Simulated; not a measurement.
**Sn4Ge3Te: a bulk modulus from differences**

It was reached by relaxing an invented guess, and it needn't be the stable form of this composition.

All numbers below come from an electronic-structure code, DFT PBE, scalar-relativistic, plane waves, PAW. Plane waves to 420 eV, a 6×6×8 mesh through Γ for the 8-atom cell and 0.10 eV Gaussian smearing; no spin polarisation.

```cif
data_structure
_symmetry_space_group_name_H-M 'Cmmm'
_symmetry_Int_Tables_number 65
_cell_length_a 8.5011
_cell_length_b 11.8618
_cell_length_c 4.1454
_cell_angle_alpha 90.000
_cell_angle_beta 90.000
_cell_angle_gamma 90.000
_cell_volume 418.02
loop_
_atom_site_label
_atom_site_type_symbol
_atom_site_symmetry_multiplicity
_atom_site_Wyckoff_symbol
_atom_site_fract_x
_atom_site_fract_y
_atom_site_fract_z
_atom_site_occupancy
Sn1 Sn 4 i 0.50000 0.25947 0.00000 1
Sn2 Sn 4 h 0.77196 0.00000 0.50000 1
Ge1 Ge 4 f 0.25000 0.25000 0.50000 1
Ge2 Ge 2 a 0.00000 0.00000 0.00000 1
Te1 Te 2 b 0.50000 0.00000 0.00000 1
```

The cell was set to several volumes, with shape and atoms relaxed at each where symmetry leaves them free. Pressure is positive in compression, and energies count from the lowest row. No row has a gap on its mesh.

| row | V (Å³/atom) | P (GPa) | ΔE (meV/atom) |
| --- | --- | --- | --- |
| 1 | 22.991 | 9.03 | 77.5 |
| 2 | 23.775 | ? | ? |
| 3 | 24.559 | 3.71 | 17.0 |
| 4 | 25.342 | 1.71 | 4.0 |
| 5 | 26.126 | 0.01 | 0.0 |
| 6 | 26.910 | -1.42 | 3.6 |
| 7 | 27.694 | -2.61 | 13.6 |
| 8 | 28.739 | -3.92 | 35.1 |

**Question.** Find B = −V·ΔP/ΔV from rows 4 and 6 and from rows 1 and 3, and from the two its slope B′ and its value B0 at zero pressure.

**Answer.** Rows 4 and 6 give −(25.342 + 26.910)/2 × (-1.42 − (1.71))/(26.910 − 25.342) = 52.2 GPa at a mean pressure of 0.15 GPa. Rows 1 and 3 give −(22.991 + 24.559)/2 × (3.71 − (9.03))/(24.559 − 22.991) = 80.7 GPa at a mean pressure of 6.37 GPa. So B′ = (80.7 − 52.2)/(6.37 − (0.15)) = 4.58 and B0 = 52.2 − 4.58 × (0.15) = 51.5 GPa. A third-order Birch–Murnaghan fit to all the energies gives B0 = 51.6 GPa and B′ = 4.9.

**Question.** Estimate the pressure and energy of row 2.

**Answer.** From row 5, V0 = 26.126 × (1 + (0.01)/51.5) = 26.131 Å³/atom. Murnaghan's form P = (B0/B′)·[(V0/V)^B′ − 1] gives (51.5/4.58) × [(26.131/23.775)^4.58 − 1] = 6.09 GPa; the computed pressure is 6.13 GPa, so the estimate is off by -0.04 GPa. The work of compression from row 3, with the mean of the two pressures, gives ΔE = 17.0 + (6.09 + 3.71)/2 × (24.559 − 23.775)/160.2 × 1000 = 41.0 meV/atom (1 eV/Å³ = 160.2 GPa); the computed value is 40.8 meV/atom.

These runs have no spin–orbit coupling, which can matter for Te. All volumes keep the k mesh of the relaxed cell. A later test with randomly moved atoms came back to the same energy, though modes that don't fit the test's cell weren't probed.

The compound resists compression more strongly the further it is squeezed, and the energy curve shows the same asymmetry: going from row 5 to row 3 costs 17.0 meV/atom, while the nearly equal expansion to row 7 costs 13.6 meV/atom. The usual reason is that Pauli repulsion between overlapping shells and the electrons' kinetic energy rise faster on compression than the attraction that holds the solid together. The modest stiffness is in keeping with a metallic solid of heavy p-block atoms, whose long, diffuse p bonds give a low density of bonding electrons.

The differences and the energy fit agree closely on B0. The smaller B′ from differences, 4.58 against 4.9, probably reflects its being an average slope over a range of compression, since B′ normally falls as pressure rises. The close estimate for row 2 supports a smooth equation of state for this structure between its neighbouring volumes. A bulk modulus doesn't show which axes or contacts take up the compression, or how the crystal resists shear.

Wall time of the runs with 8 atoms in the input, where recorded: PBE fixed-volume relaxation (7 runs), 81 s to 3.4 min each; PBE cell relaxation (2 runs), 35 s to 4.5 min each. They ran on one thread of Intel Xeon 6975P-C (Granite Rapids). Launch command: `dft run input.yaml --threads 1 --pin off --max-ram 2560MiB --backend cpu --events-out ev --progress --plain --runs-dir out`. Each time covers all that its run computed. The hosts were shared, so the times are rough. The program was a development build.
